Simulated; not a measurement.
# Hf: pressure and energy change per atom against volume scale

All results are calculated. Plane-wave DFT, scalar-relativistic PAW made under PBE with cores redone for the functional, no dispersion; the given relaxed cell is scaled uniformly, energy at zero smearing counts from the unscaled cell, pressure at the given Fermi-Dirac smearing is positive in compression.

The cell before it is scaled or strained (space group Fm-3m, No. 225):
```
cell vectors (Å)
   0.0000     2.2433     2.2433
   2.2433     0.0000     2.2433
   2.2433     2.2433     0.0000
atoms (fractions of the cell vectors)
Hf  0.00000  0.00000  0.00000
```

Settings of every row: spin polarised no; functional PBE; wave cutoff 420 eV; smearing width 0.1 eV; k mesh 14x14x14.

Atom starting moment: 0 on all atoms.

Limits: no spin-orbit coupling, which can matter with elements this heavy; the cell comes from a prototype or a list of computed structures and needn't be the stable phase.

```csv
row,volume scale,V (Å³/atom),pressure (GPa),energy change per atom (meV)
1,0.88,19.869,16.09,121.1
2,0.92,20.772,9.77,50.11
3,0.96,21.675,4.5,11.52
4,1.04,23.481,-3.67,11.32
5,1.08,24.385,?,?
6,1.12,25.288,-9.49,88.85
```

Question: what pressure and energy change per atom should row 5 give?

Worked fit of pressure. Take u = (V_r/V)^(2/3) − 1 with V_r = 21.675 Å³ an atom, which is twice the finite (Eulerian) strain; such expansions in the strain, on which the Birch-Murnaghan equation of state is built, carry the rest volume and the bulk modulus. The shown rows have u = 0.05971, 0.02878, 0, -0.05196, -0.09767. Least squares give pressure = 4.506 + 174.55 × u + 321.2 × u² GPa; a straight line predicts inner rows, each left out in turn, worse (root mean square 0.91 against 0.036 GPa). The rows lie off it by 0.02, -0.03, -0.01, 0.03, -0.01. The pressure vanishes at u = -0.0272, or V = 22.59 Å³ an atom, and there the bulk modulus at fixed shape and fractions is B = −V dP/dV = (2/3)(1 + u) dP/du = 102 GPa. The withheld row has u = -0.07553, so the fit gives 4.506 + 174.55 × (-0.07553) + 321.2 × (-0.07553)² = -6.85 GPa.

The calculation gave -6.83 GPa. The fit lies 0.02 GPa (0.078 % of the column's range) below it; its largest miss of a shown row is 0.03 GPa.

Worked fit of energy change per atom. Take u = (V_r/V)^(2/3) − 1 with V_r = 21.675 Å³ an atom, which is twice the finite (Eulerian) strain; such expansions in the strain, on which the Birch-Murnaghan equation of state is built, carry the rest volume and the bulk modulus. The shown rows have u = 0.05971, 0.02878, 0, -0.05196, -0.09767. Least squares give energy change per atom = 11.089 + 848.47 × u + 16794.1 × u² meV; a straight line predicts inner rows, each left out in turn, worse (root mean square 48 against 1.3 meV). The rows lie off it by -0.53, 0.69, 0.43, -1.02, 0.42 (root mean square 0.66 meV). The withheld row has u = -0.07553, so the fit gives 11.089 + 848.47 × (-0.07553) + 16794.1 × (-0.07553)² = 42.81 meV.

The calculation gave 41.95 meV. The fit lies 0.86 meV (2.1 % of the value, 0.78 % of the column's range) above it; its largest miss of a shown row is 1.02 meV.

Cost: 7 timed runs behind this (PBE equation of state) needed 2.4 to 5.6 s of wall time each (median 3.4 s), on one thread of Intel Xeon Platinum 8259CL (Skylake/Cascade Lake). Launch command: `dft run input.yaml --threads 1 --pin off --max-ram 3584MiB --backend cpu --events-out ev --progress --plain --runs-dir out`. The hosts were shared, and the program was a development build.
